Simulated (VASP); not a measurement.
# MoS₂: layer in an electric field

MoS₂, sheet, 6 atoms in the cell. R2SCAN; PAW potentials S, Mo_sv (PBE set).

Vacuum (Å): 10; k-point spacing in the plane (1/Å): 0.25; In-plane mesh in multiples of three: yes; Starting cell: layer relaxed first with the same functional; Layers: 2; Field step (eV/Å): 0.1.

## Input

INCAR.step1:
```
ALGO = Normal ; AMIN = 0.01
DIPOL = 0.5 0.5 0.5 ; EDIFF = 1E-7
EFIELD = -0.4 ; ENCUT = 340
IDIPOL = 3 ; ISMEAR = 0
KPAR = 4 ; LASPH = True
LCHARG = False ; LDIPOL = True
LMIXTAU = True ; LREAL = False
LWAVE = False ; METAGGA = R2SCAN
NELM = 150 ; PREC = Accurate
SIGMA = 0.02
```

INCAR.step2, as INCAR.step1 but for:
```
- EFIELD = -0.4
+ EFIELD = -0.2
```

INCAR.step3 changes the same tag again: EFIELD = -0.1.

INCAR.step4, as INCAR.step3 but for:
```
- EFIELD = -0.1
```

INCAR.step5 to INCAR.step7 change the same tag again: EFIELD = 0.1, 0.2, 0.4.

KPOINTS:
```
Automatic mesh
0
Gamma
  12 12 1
  0 0 0
```

POSCAR:
```
MoS2
1.0
    3.1847541750      0.0000000000      0.0000000000
    1.5923770876      2.7580780204      0.0000000000
    0.0000000000      0.0000000000     19.1858059065
S Mo
4 2
Direct
    0.0000000000      0.0000000000      0.2606093288
    0.0000000000      0.0000000000      0.4224297873
    0.3333333333      0.6666666667      0.5775702127
    0.3333333333      0.6666666667      0.7393906712
    0.6666666667      0.6666666667      0.3415226421
    1.0000000000      1.3333333334      0.6584835259
```

Commands (each step's output is kept before the next begins):
```
cat potpaw_PBE.64/S/POTCAR potpaw_PBE.64/Mo_sv/POTCAR > POTCAR
cp INCAR.step1 INCAR
mpirun -np 4 vasp_std > vasp.out
rm WAVECAR CHG
cp INCAR.step2 INCAR
mpirun -np 4 vasp_std > vasp.out
rm WAVECAR CHG
cp INCAR.step3 INCAR
mpirun -np 4 vasp_std > vasp.out
rm WAVECAR CHG
cp INCAR.step4 INCAR
mpirun -np 4 vasp_std > vasp.out
rm WAVECAR CHG
cp INCAR.step5 INCAR
mpirun -np 4 vasp_std > vasp.out
rm WAVECAR CHG
cp INCAR.step6 INCAR
mpirun -np 4 vasp_std > vasp.out
rm WAVECAR CHG
cp INCAR.step7 INCAR
mpirun -np 4 vasp_std > vasp.out
```

## Result

- Polarisability along the normal (Å³ per cell): 7.11
- 4 pi alpha over area (Å): 10.18

Field series:

| EFIELD (eV/Å) | dipole along z (e Å, as printed) | gap on the mesh (eV) |
|---|---|---|
| -0.400 | -0.1977 | 0.874 |
| -0.200 | -0.0988 | 0.993 |
| -0.100 | -0.0494 | 1.046 |
| 0.000 | 0.0016 | 1.087 |
| 0.100 | 0.0494 | 1.046 |
| 0.200 | 0.0988 | 0.993 |
| 0.400 | 0.1978 | 0.874 |

Limits: In strong fields electrons can gather in the vacuum; the last points may hold such a state; the ions are held, so this is the electronic part of the response; the two layers are stacked at a typed spacing and shift, which needn't be a natural stacking, and only the single layer was relaxed.

VASP 6.6.1 took 6160 s on 4 cores (Intel Xeon Platinum 8375C @ 2.90GHz (Ice Lake)), a shared host.
